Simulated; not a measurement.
Two states of VF₂

```
V F
1.0
     4.97987    0.00000    0.00000
     0.00000    4.97987    0.00000
     0.00000    0.00000    3.27353
V F
2 4
Direct
  0.00000 0.00000 0.00000
  0.50000 0.50000 0.50000
  0.30400 0.30400 0.00000
  0.69600 0.69600 0.00000
  0.80400 0.19600 0.50000
  0.19600 0.80400 0.50000
```

Method: r2SCAN; PAW, plane waves to 500 eV, 5×5×7 Γ-centred mesh, fermi-dirac occupations (width 0.0111 eV), atoms fixed.

State A: V1 up, V2 down (collinear spin). State B: V1 up, V2 up (collinear spin).

Task: Which state is lower, and how do they differ?

Result: State B is lower by 1.3 meV an atom at zero smearing.

```tsv
state	free energy (meV/atom)	largest moment in a small sphere (μB)	net moment (μB/cell)	gap on mesh (eV)	pressure (GPa)	largest force (eV/Å)
A	1.3	2.33	0.00	2.16	-7.8	0.14
B	0.0	2.34	6.00	1.45	-7.8	0.13
```

Origin: a known structure type with other elements, at an estimated volume, so it need not be a known compound. Caveats: an odd or shifted mesh can miss the band edges, so this level's true gap may be smaller.

Of two timed runs behind this (inputs of 6 atoms), the shorter needed 92 s of wall time and the longer 93 s, on one thread (processor not recorded). The program was a development build.
